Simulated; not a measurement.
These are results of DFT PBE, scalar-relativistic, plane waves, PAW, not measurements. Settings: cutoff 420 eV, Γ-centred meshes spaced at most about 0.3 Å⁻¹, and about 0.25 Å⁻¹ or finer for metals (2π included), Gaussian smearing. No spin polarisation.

Each guess is relaxed in cell and atoms at zero pressure, on a coarse mesh first where it starts far from rest and then on a converged one. The steps can't lower the symmetry of the start, but it can rise. Energies are static (0 K, no zero-point motion).

Two unrelaxed guesses for SnBr4Cl:

A.

Space group P4mm (No. 99). a = 3.959 Å, b = 3.959 Å, c = 11.548 Å, α = 90.00°, β = 90.00°, γ = 90.00°
```
atom  site  symmetry       x       y       z
  Sn    1b       4mm  0.5000  0.5000  0.6467
  Br    1b       4mm  0.5000  0.5000  0.2433
  Br    1a       4mm  0.0000  0.0000  0.7441
  Br    1b       4mm  0.5000  0.5000  0.9183
  Br    1a       4mm  0.0000  0.0000  0.0755
  Cl    1a       4mm  0.0000  0.0000  0.3721
```

B.

Space group F-43m (No. 216). a = 8.904 Å, b = 8.904 Å, c = 8.904 Å, α = 90.00°, β = 90.00°, γ = 90.00°
| atom | site | symmetry | x | y | z |
| --- | --- | --- | --- | --- | --- |
| Sn | 4c | -43m | 0.2500 | 0.2500 | 0.2500 |
| Br | 16e | .3m | 0.8744 | 0.3744 | 0.1256 |
| Cl | 4a | -43m | 0.0000 | 0.0000 | 0.0000 |

Question: Which guess leads to the lower structure, and by how much?

Answer: A ends lower, by 0.39 eV/atom. A: P4mm at 30.2 Å³/atom → P4mm at 42.2 Å³/atom; B: F-43m at 29.4 Å³/atom → F-43m at 27.7 Å³/atom. The shortest distance is 2.18 Å (Br–Cl) in the end of A and 3.08 Å (Br–Br) in the end of B. End of A. Conventional cell: a = 4.512 Å, c = 12.435 Å. Around Sn lie 1 Br at 2.51 Å and 4 Br at 3.20 Å; Br on its first site is surrounded by 4 Br at 3.22 Å; around Cl lie 1 Br at 2.18 Å and 1 Br at 3.06 Å; 3 more sites not described. End of B. Conventional cell: a = 8.723 Å. Sn is surrounded by 12 Br at 3.62 Å and 4 Cl at 3.78 Å; Br has 6 Br at 3.08–3.09 Å, 3 Cl at 3.62 Å and 3 Sn at 3.62 Å; Cl is surrounded by 12 Br at 3.62 Å and 4 Sn at 3.78 Å (long contacts).

Ends held by symmetry can be saddle points. Weakly bound directions are ill-defined at this level, which has no dispersion term (P4mm), and this can change margins and order among such cells. In P4mm, F-43m an odd number of electrons in the primitive cell allows no gap without spin; a larger cell or a magnetic state could open one.
